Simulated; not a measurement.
Level of theory: DFT PBE, scalar-relativistic, plane waves, PAW. All cells share a 420 eV cutoff and Γ-centred k meshes spaced at most about 0.3 Å⁻¹ (about 0.25 or finer for metals, 2π included). No spin polarisation.

Each guess is relaxed in cell and atoms at zero pressure, on a coarse mesh first where it starts far from rest and then on a converged one. The steps can't lower the symmetry of the start, but it can rise. Energies are static (0 K, no zero-point motion).

Two unrelaxed guesses for ZnCd2O3:

A.

```yaml
crystal:
  lattice:
    - [-1.74287, 1.74287, 7.39439]
    - [1.74287, -1.74287, 7.39439]
    - [1.74287, 1.74287, -7.39439]
  atoms:
    - { symbol: Zn, position: [0.00000, 0.00000, 0.00000] }
    - { symbol: Cd, position: [0.66667, 0.66667, 0.00000] }
    - { symbol: Cd, position: [0.33333, 0.33333, 0.00000] }
    - { symbol: O, position: [0.41667, 0.91667, 0.50000] }
    - { symbol: O, position: [0.08333, 0.58333, 0.50000] }
    - { symbol: O, position: [0.75000, 0.25000, 0.50000] }
```

B.

```yaml
crystal:
  lattice:
    - [3.48575, 0.00000, 0.00000]
    - [-1.74287, 3.01875, 0.00000]
    - [0.00000, 0.00000, 8.53830]
  atoms:
    - { symbol: Zn, position: [0.66667, 0.33333, 0.33333] }
    - { symbol: Cd, position: [0.00000, 0.00000, 0.00000] }
    - { symbol: Cd, position: [0.33333, 0.66667, 0.66667] }
    - { symbol: O, position: [0.33333, 0.66667, 0.91667] }
    - { symbol: O, position: [0.66667, 0.33333, 0.58333] }
    - { symbol: O, position: [0.00000, 0.00000, 0.25000] }
```

**Question.** Do they relax into the same structure? If not, which is lower?

**Answer.** No. A ends lower, by 22 meV/atom. A: I-4m2 at 15.0 Å³/atom → I-4m2 at 15.2 Å³/atom; B: P3m1 at 15.0 Å³/atom → P3m1 at 15.3 Å³/atom. Counting O atoms around Cd and Zn (those within 1.25 times the shortest such distance or 1.15 times the sum of covalent radii, 1.27 where that leaves under three), the end of A and the end of B both have Zn 4, Cd 4. End of A. Conventional cell: a = 3.482 Å, c = 15.061 Å. Around Zn lie 4 O at 2.02 Å; Cd is surrounded by 4 O at 2.21–2.22 Å; O on a site of symmetry 2mm has 2 Zn at 2.02 Å and 2 Cd at 2.22 Å; 1 more site not described. End of B. Conventional cell: a = 3.483 Å, c = 8.722 Å. Zn is surrounded by 1 O at 1.96 Å and 3 O at 2.09 Å; Cd on its first site has 4 O at 2.20–2.22 Å; O on its first site is surrounded by 4 Cd at 2.20 Å; 3 more sites not described.

Ends held by symmetry can be saddle points. For metals, differences of a few meV/atom aren't resolved.
